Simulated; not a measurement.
A 10-atom cell of BaCaTi2O6 built on tetragonal BaTiO3 (relaxed group Pmm2) was relaxed with 3 functionals in a PAW code, cell and atoms free, the symmetry of the start kept (meshes: PBE 6×4×6, r2SCAN 6×4×6, PBEsol 6×4×6). Values at 0 K without nuclear motion; spin polarisation is off, and the phase may be a hypothetical one.

The PBEsol result:
```
CELL_PARAMETERS angstrom
3.87880 0.00000 0.00000
0.00000 7.74807 0.00000
0.00000 0.00000 4.04605
ATOMIC_POSITIONS crystal
Ca 0.50000 0.00000 0.33717
Ti 0.00000 0.75683 0.89945
O 0.50000 0.75928 0.95395
O 0.00000 0.00000 0.97656
O 0.00000 0.76383 0.45228
Ba 0.50000 0.50000 0.41794
Ti 0.00000 0.24317 0.89945
O 0.50000 0.24072 0.95395
O 0.00000 0.50000 0.93696
O 0.00000 0.23617 0.45228
```

The symmetry is Pmm2 (No. 25, orthorhombic); a = 3.879 Å, b = 7.748 Å, c = 4.046 Å in the conventional setting, 12.16 Å³ an atom. Around Ca lie 8 O at 2.43–2.71 Å; around Ti lie 6 O at 1.81–2.24 Å; around O lie 2 Ti at 1.95 Å and 1 Ca at 2.43 Å and 2 Ba at 2.75–2.96 Å; around O lie 2 Ti at 1.91 Å and 2 Ca at 2.43 Å; around O lie 2 Ti at 1.81–2.24 Å and 2 Ca at 2.71 Å and 2 Ba at 2.82 Å; around Ba lie 12 O at 2.75–2.96 Å; around O lie 2 Ti at 2.00 Å and 4 Ba at 2.75–2.86 Å.

(1) Order the functionals by the relaxed volume, smallest first.
A. PBE
B. r2SCAN
C. PBEsol

(2) What lattice does PBE give?

(3) What lattice does r2SCAN give?

(4) Held at the r2SCAN cell, what mean stress does PBE find, and does its sign point to its own minimum?

Answers

(1) C (12.16 Å³/atom), B (12.39 Å³/atom), A (13.06 Å³/atom).

(2) a = 3.862 Å, b = 7.750 Å, c = 4.363 Å; the volume differs by +7.4 % from PBEsol's. Around Ca lie 8 O at 2.38–2.74 Å; around Ti lie 5 O at 1.78–2.00 Å; around O lie 2 Ti at 1.97 Å and 1 Ca at 2.40 Å and 2 Ba at 2.74–3.18 Å (further sites aren't listed).

(3) a = 3.888 Å, b = 7.772 Å, c = 4.100 Å; the volume differs by +1.9 % from PBEsol's. Ca has 8 O at 2.44–2.71 Å; Ti has 6 O at 1.80–2.30 Å; O has 2 Ti at 1.96 Å and 1 Ca at 2.44 Å and 2 Ba at 2.77–2.99 Å (further sites aren't listed).

(4) Yes. PBE +3.59 GPa, and its relaxed volume is +5.4 % from r2SCAN's. Compression counts positive, so a positive stress asks for a larger cell.

Wall-clock times with 10 atoms in the input: PBE band structure, 28 s; PBEsol relaxation, 4.4 min; r2SCAN relaxation, 4.5 min; PBE relaxation, 5.9 min. They ran on 2 threads of AMD EPYC 7R13 (Zen 3). Launch command: `dft run input.yaml --threads 2 --pin off --max-ram 29491MiB --backend cpu --events-out ev --progress --plain --runs-dir out`. The times give a sense of scale, and aren't a controlled comparison. The hosts were shared, and the program was a development build.
